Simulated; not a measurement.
Method: DFT PBE, scalar-relativistic, plane waves, PAW. All cells share a 420 eV cutoff and Γ-centred k meshes spaced at most about 0.3 Å⁻¹ (2π included). No spin polarisation.

Temperature and zero-point effects are left out.

Two relaxed structures of Sc₅GaN₆:

A.

```cif
data_structure
_symmetry_space_group_name_H-M 'P4/mmm'
_symmetry_Int_Tables_number 123
_cell_length_a 3.1743
_cell_length_b 3.1743
_cell_length_c 13.3994
_cell_angle_alpha 90.000
_cell_angle_beta 90.000
_cell_angle_gamma 90.000
_cell_volume 135.01
loop_
_atom_site_label
_atom_site_type_symbol
_atom_site_symmetry_multiplicity
_atom_site_Wyckoff_symbol
_atom_site_fract_x
_atom_site_fract_y
_atom_site_fract_z
_atom_site_occupancy
Sc1 Sc 2 g 0.00000 0.00000 0.83131 1
Sc2 Sc 1 c 0.50000 0.50000 0.00000 1
Sc3 Sc 2 h 0.50000 0.50000 0.33884 1
Ga1 Ga 1 b 0.00000 0.00000 0.50000 1
N1 N 1 a 0.00000 0.00000 0.00000 1
N2 N 2 h 0.50000 0.50000 0.16850 1
N3 N 2 g 0.00000 0.00000 0.33783 1
N4 N 1 d 0.50000 0.50000 0.50000 1
```

B.

```cif
data_structure
_symmetry_space_group_name_H-M 'P31m'
_symmetry_Int_Tables_number 157
_cell_length_a 6.3595
_cell_length_b 6.3595
_cell_length_c 4.5121
_cell_angle_alpha 90.000
_cell_angle_beta 90.000
_cell_angle_gamma 120.000
_cell_volume 158.04
loop_
_atom_site_label
_atom_site_type_symbol
_atom_site_symmetry_multiplicity
_atom_site_Wyckoff_symbol
_atom_site_fract_x
_atom_site_fract_y
_atom_site_fract_z
_atom_site_occupancy
Sc1 Sc 2 b 0.66667 0.33333 0.43816 1
Sc2 Sc 3 c 0.67460 0.00000 0.93880 1
Ga1 Ga 1 a 0.00000 0.00000 0.44599 1
N1 N 1 a 0.00000 0.00000 0.93008 1
N2 N 2 b 0.66667 0.33333 0.93664 1
N3 N 3 c 0.67834 0.00000 0.43597 1
```

Question: Which is lower in energy, and by how much?

Answer: A is lower, by 50 meV/atom. A has Sc and Ga ordered on rock salt sites, space group P4/mmm (No. 123), 11.3 Å³/atom and a gap of 0.14 eV on its mesh; B has space group P31m (No. 157), 13.2 Å³/atom and a gap of 0.86 eV. Counting N atoms around Ga and Sc (those within 1.25 times the shortest such distance or 1.15 times the sum of covalent radii, 1.27 where that leaves under three), A has Sc 6, Ga 6 and B has Sc 5, Ga 5. The denser one is the lower, and pressure would at first widen the difference. In A, Sc on a site of symmetry 4mm has 6 N at 2.24–2.27 Å; Ga has 6 N at 2.17–2.24 Å and 8 Sc at 3.11 Å; N on a site of symmetry 4/mmm is surrounded by 6 Sc at 2.24–2.26 Å; 5 more sites not described. In B, Sc on a site of symmetry 3 is surrounded by 5 N at 2.16–2.26 Å and 6 Sc at 3.11–3.12 Å; around Ga lie 3 N at 2.05 Å, 1 N at 2.18 Å, 1 N at 2.33 Å and 6 Sc at 3.04–3.09 Å; N on a site of symmetry 3m is surrounded by 3 Sc at 2.07 Å, 1 Ga at 2.18 Å and 1 Ga at 2.33 Å; 3 more sites not described. Both come from invented guesses.

Kohn–Sham gaps at this level usually fall short of measured ones. Cells relaxed within their symmetry can be saddle points.
